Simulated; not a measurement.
# Pressure against volume in Ti₄C₃

The structure comes from a proposed guess, relaxed at this level; another structure or a mixture of phases may lie lower.

The calculation used an electronic-structure code, DFT PBE, scalar-relativistic, plane waves, PAW. Plane waves to 420 eV, a 12×12×12 mesh through Γ for the 7-atom cell and 0.10 eV Gaussian smearing; no spin polarisation.

```cif
data_structure
_symmetry_space_group_name_H-M 'R-3m:H'
_symmetry_Int_Tables_number 166
_cell_length_a 3.0946
_cell_length_b 3.0946
_cell_length_c 29.3350
_cell_angle_alpha 90.000
_cell_angle_beta 90.000
_cell_angle_gamma 120.000
_cell_volume 243.29
loop_
_atom_site_label
_atom_site_type_symbol
_atom_site_symmetry_multiplicity
_atom_site_Wyckoff_symbol
_atom_site_fract_x
_atom_site_fract_y
_atom_site_fract_z
_atom_site_occupancy
Ti1 Ti 6 c 0.33333 0.66667 0.78887 1
Ti2 Ti 6 c 0.66667 0.33333 0.95938 1
C1 C 6 c 0.00000 0.00000 0.75323 1
C2 C 3 a 0.00000 0.00000 0.00000 1
```

The cell was set to several volumes, with shape and atoms relaxed at each where symmetry leaves them free. Pressure is positive in compression, and energies count from the lowest row. No row has a gap on its mesh.

| row | V (Å³/atom) | P (GPa) | ΔE (meV/atom) |
| --- | --- | --- | --- |
| 1 | 10.195 | 29.27 | 112.5 |
| 2 | 10.543 | 20.07 | 59.3 |
| 3 | 10.890 | ? | ? |
| 4 | 11.238 | 5.54 | 5.7 |
| 5 | 11.585 | -0.03 | 0.0 |
| 6 | 11.933 | -4.66 | 5.4 |
| 7 | 12.281 | -8.40 | 19.9 |
| 8 | 12.744 | -12.12 | 50.1 |

Question: Find B = −V·ΔP/ΔV from rows 4 and 6 and from rows 1 and 2, and from the two its slope B′ and its value B0 at zero pressure.

Answer: Rows 4 and 6 give −(11.238 + 11.933)/2 × (-4.66 − (5.54))/(11.933 − 11.238) = 170.0 GPa at a mean pressure of 0.44 GPa. Rows 1 and 2 give −(10.195 + 10.543)/2 × (20.07 − (29.27))/(10.543 − 10.195) = 274.1 GPa at a mean pressure of 24.67 GPa. So B′ = (274.1 − 170.0)/(24.67 − (0.44)) = 4.30 and B0 = 170.0 − 4.30 × (0.44) = 168.1 GPa. A third-order Birch–Murnaghan fit to all the energies gives B0 = 167.2 GPa and B′ = 5.1.

Question: Estimate the pressure and energy of row 3.

Answer: From row 5, V0 = 11.585 × (1 + (-0.03)/168.1) = 11.583 Å³/atom. Murnaghan's form P = (B0/B′)·[(V0/V)^B′ − 1] gives (168.1/4.30) × [(11.583/10.890)^4.30 − 1] = 11.88 GPa; the computed pressure is 12.21 GPa, so the estimate is off by -0.33 GPa. The work of compression from row 4, with the mean of the two pressures, gives ΔE = 5.7 + (11.88 + 5.54)/2 × (11.238 − 10.890)/160.2 × 1000 = 24.6 meV/atom (1 eV/Å³ = 160.2 GPa); the computed value is 24.6 meV/atom.

All volumes keep the k mesh of the relaxed cell. A later test with randomly moved atoms came back to the same energy, though modes that don't fit the test's cell weren't probed.

Ti₄C₃ stiffens steadily under compression and softens on expansion, with a zero-pressure bulk modulus near 168.1 GPa. That is high for a metal but clearly below stoichiometric TiC. The structure suggests why: it is a rocksalt-type stacking with carbon layers periodically missing, so strong Ti 3d–C 2p bonds alternate with Ti–Ti contacts across the empty layers, which are probably the more compliant part. Shorter contacts raise the overlap repulsion steeply, whereas stretched bonds lose their restoring force, hence the asymmetry of the curve.

The stiffening is not linear in pressure: the slope of B is largest on the expanded side and declines with compression. A single average slope of 4.30 therefore lies below the fitted zero-pressure value of 5.1, and Murnaghan's form underestimates the pressure of row 3. The close energy match there owes something to cancellation, since the trapezoid rule overestimates the work along a convex curve. The volume data alone don't show how the compression divides between the layer planes and the stacking axis.

Wall-clock times with 7 atoms in the input, where recorded: PBE cell relaxation (2 runs), 17 to 56 s each; PBE fixed-volume relaxation (7 runs), 71 s to 1.7 min each. They ran on one thread of AMD EPYC 9R45 (Zen 5). Launch command: `dft run input.yaml --threads 1 --pin off --max-ram 2560MiB --backend cpu --events-out ev --progress --plain --runs-dir out`. The times give a sense of scale, and aren't a controlled comparison. The hosts were shared, so the times are rough. The program was a development build.
